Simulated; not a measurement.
## Two states of Ta3TeN3O3

```
CELL_PARAMETERS angstrom
7.92270 -0.16252 -0.01821
-4.10210 6.82691 0.10604
-0.01006 0.06186 4.59933
ATOMIC_POSITIONS crystal
O 0.01758 0.01565 0.51752
Ta 0.99319 0.99386 0.03131
O 0.32714 0.66732 0.50515
O 0.66162 0.33276 0.49111
Ta 0.33310 0.67487 0.99384
Ta 0.66856 0.33894 0.99447
N 0.49492 0.98151 0.00482
N 0.50826 0.50199 0.99109
N 0.99198 0.49763 0.98321
Te 0.65563 0.65690 0.56176
```

The numbers come from plane-wave PAW DFT: PBE, 420 eV, 3×3×4 (shifted by 0.5, 0.5, 0.5 steps) k points, fermi-dirac occupations (width 0.1 eV). Nothing was relaxed. The cell carries a charge of -1 e on a uniform background.

State A: Ta2 up (collinear spin). State B: no moments (no spin polarisation).

Task: Which state is lower, and how do they differ?

Result: State A is lower by 43.6 meV an atom at zero smearing; in free energy at this smearing B lies +38.3 meV an atom from A.

```json
{"state": "A", "free energy (meV/atom)": "0.0", "largest moment in a small sphere (μB)": "1.06", "net moment (μB/cell)": "1.93", "gap on mesh (eV)": "metal", "pressure (GPa)": "n/a", "largest force (eV/Å)": "2.81"}
{"state": "B", "free energy (meV/atom)": "38.3", "largest moment in a small sphere (μB)": "0.00", "net moment (μB/cell)": "0.00", "gap on mesh (eV)": "metal", "pressure (GPa)": "n/a", "largest force (eV/Å)": "2.67"}
```

Origin: a cell with a point defect, so it need not be a known compound. Caveats: the k mesh is coarse if the cell is a metal; atoms or cell far from equilibrium; charged cell with a uniform background; odd electron count without spin polarisation, so a magnetic state may lie lower.

Cost: of two timed runs behind this (inputs of 10 atoms), the shorter took 14 s of wall time and the longer 72 s, on 2 threads (processor not recorded). The program was a development build.
